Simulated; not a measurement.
# ZrGe₂P₄ (MoSi2N4-type monolayer) by several functionals

All numbers come from a plane-wave code. The calculation is non-magnetic, and the structure need not be a phase that has been made.

ZrGe₂P₄ (MoSi2N4-type monolayer), relaxed with r2SCAN. In-plane lattice: a = 3.701 Å, b = 3.701 Å, γ = 120.0°; thickness between the outer nuclei 9.60 Å. Around Zr lie 6 P at 2.62 Å; around P lie 1 Ge at 2.29 Å and 3 Zr at 2.62 Å; around Ge lie 4 P at 2.29–2.36 Å; around P lie 3 Ge at 2.36 Å.

Relaxed lattice by functional, symmetry kept:

| functional | k mesh | a (Å) | thickness (Å) |
| --- | --- | --- | --- |
| PBE | 12×12×1 | 3.712 | 9.71 |
| r2SCAN | 12×12×1 | 3.701 | 9.60 |

Band edges at fixed r2SCAN geometry:
```tsv
level	k mesh	gap (eV)	kind	edges	least direct gap (eV)	rough cost
PBE	12×12×1	none (overlap 1.01)	–	–	–	50 core-seconds
PBE+SOC	12×12×1	none (overlap 0.98)	–	–	–	6 core-minutes
r2SCAN	12×12×1	none (overlap 0.87)	–	–	–	90 core-seconds
```
All runs use a smearing of 0.02 eV.
Wave cutoffs: 420 eV, 500 eV (r2SCAN).
Costs come from shared machines and give only the order; PBE's includes the band path. The runs had 4 threads of Arm Neoverse V1, on a shared host.

r2SCAN gives no gap: the lowest nominally empty band dips 0.87 eV below the top of the last filled one (its bottom at M, the top at Γ), so the cell is a metal or semimetal at this level. PBE+SOC gives no gap: the lowest nominally empty band dips 0.98 eV below the top of the last filled one (its bottom at M, the top at Γ), so the cell is a metal or semimetal at this level.

No level opens a gap, but no hybrid is among them, and semilocal functionals can close a real gap.

Only the levels marked +SOC include spin-orbit coupling.
